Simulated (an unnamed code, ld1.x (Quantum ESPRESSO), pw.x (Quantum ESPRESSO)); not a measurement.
# Equation-of-state test of one ultrasoft potential (B (Z = 5))

```
Element                 : B
Generator               : ld1.x (Quantum ESPRESSO) 7.5
Type                    : ultrasoft
Functional              : PBEsol
Relativity              : scalar-relativistic
Frozen core             : [He]
Valence charge          : 3
Reference configuration : 2s2 2p1
Partial waves           : 2s (bound): rcut 1.45, rcutus 1.60 bohr; 2s channel at 1.05 Ry: rcut 1.45, rcutus 1.60 bohr; 2p (bound): rcut 1.60, rcutus 1.85 bohr; 2p channel at 1.3 Ry: rcut 1.60, rcutus 1.85 bohr; 3d channel at 0.05 Ry: rc 1.50 bohr
Local potential         : the d channel
Core correction         : Bessel-smoothed model core inside 1.10 bohr
Augmentation charge     : PSQ, radius 1.65 bohr
```

Crystal test: fcc B in pw.x 7.5, no spin, 18³ k-points, Fermi–Dirac smearing 0.01 Ry, cutoffs 40/320 Ry. The reference is all-electron LAPW (unnamed code) with the same functional, mesh and smearing; V0 and B0 come from Birch–Murnaghan fits to the pressures at five volumes. Errors are pseudo minus all-electron; Δ is the rms difference of the E(V) curves that follow from these fits, minima aligned, over ±6 % about the mean V0. Mesh and smearing are coarse, so the numbers serve the comparison and aren't converged zero-temperature values; the lattice is a test structure that the element need not adopt.

All-electron: a0 = 2.856 Å (V0 = 5.83 Å³/atom), B0 = 278.7 GPa.

Task: How far does the potential miss the all-electron equation of state?

Result: mean pressure error (GPa): -22.62. The pressure does not cross zero within the volumes sampled, so no fit is given. This is a poor potential for the solid. Atomic configuration tests: test run stopped at test 1 of 7 (negative rho).

| V (Å³/atom) | P all-electron (GPa) | P pseudo (GPa) |
| --- | --- | --- |
| 5.544 | 15.12 | -9.98 |
| 5.690 | 6.84 | -16.93 |
| 5.836 | -0.51 | -23.04 |
| 5.982 | -7.04 | -28.41 |
| 6.128 | -12.83 | -33.12 |

Task: At the middle volume, how do free energy and pressure move when the wave cutoff is lowered (ecutrho held at 320 Ry)?

Result:

| cutoff (Ry) | shift of F (meV/atom) | shift of P (GPa) |
| --- | --- | --- |
| 18 | +102.0 | -7.41 |
| 24 | +17.6 | -0.31 |
| 32 | +6.8 | +0.20 |

The run at the middle volume (195 k-points, 9 iterations) took about 4.3 s on one core of a shared host (Neoverse-N1, 64 threads, 124 GiB, load 59).
